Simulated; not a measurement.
Level of theory: DFT PBE, scalar-relativistic, plane waves, PAW. Settings: cutoff 420 eV, Γ-centred meshes spaced at most about 0.3 Å⁻¹, and about 0.25 Å⁻¹ or finer for metals (2π included), Gaussian smearing. Spin is collinear in cells that carry moments; the others ran without spin or lost their moments.

Temperature and zero-point effects are left out.

Two relaxed structures of CrC5:

1. (no moments)

Space group P6/mmm (No. 191). a = 2.495 Å, b = 2.495 Å, c = 21.171 Å, α = 90.00°, β = 90.00°, γ = 120.00°
| atom | site | symmetry | x | y | z |
| --- | --- | --- | --- | --- | --- |
| Cr | 2e | 6mm | 0.0000 | 0.0000 | 0.8845 |
| C | 4h | 3m. | 0.6667 | 0.3333 | 0.3972 |
| C | 4h | 3m. | 0.3333 | 0.6667 | 0.7926 |
| C | 2c | -6m2 | 0.3333 | 0.6667 | 0.0000 |

2. (parallel moments up to 0.5 μB)

Space group P-3m1 (No. 164). a = 2.495 Å, b = 2.495 Å, c = 22.545 Å, α = 90.00°, β = 90.00°, γ = 120.00°
| atom | site | symmetry | x | y | z |
| --- | --- | --- | --- | --- | --- |
| Cr | 2d | 3m. | 0.6667 | 0.3333 | 0.5460 |
| C | 2c | 3m. | 0.0000 | 0.0000 | 0.8138 |
| C | 2d | 3m. | 0.6667 | 0.3333 | 0.8138 |
| C | 2d | 3m. | 0.3333 | 0.6667 | 0.0000 |
| C | 2c | 3m. | 0.0000 | 0.0000 | 0.6334 |
| C | 2d | 3m. | 0.3333 | 0.6667 | 0.6330 |

Problem. Which form is favoured at zero pressure, and by what margin per atom?

Solution. Cell 2 is lower, by 218 meV/atom. Cell 1 has space group P6/mmm (No. 191), 9.5 Å³/atom and no gap on its mesh; cell 2 has space group P-3m1 (No. 164), 10.1 Å³/atom and no gap. Counting C atoms around Cr (those within 1.25 times the shortest such distance or 1.15 times the sum of covalent radii, 1.27 where that leaves under three; a plus sign parts nearer from farther groups), cell 1 has Cr 6+6 and cell 2 has Cr 6. Cell 1 and cell 2 both hold C–C nets. Their magnetic states differ too, which can make part of the margin. Even the lower one lies +0.24 eV/atom against the reference forms of the elements (uncorrected), so neither is stable at this level. Both come from invented guesses. The lowest form computed isn't among them: it has space group P1 (No. 1), 10.4 Å³/atom and lies 89 meV/atom below the best shown.

No dispersion correction is applied, so the spacing and binding between layers, chains or molecules are poorly described (P6/mmm, P-3m1), and this can change margins and order among such cells. The magnetic state reached may not be the lowest. Cells relaxed within their symmetry can be saddle points. Some types were kept out of the candidates beforehand, so the set may lack a known form.
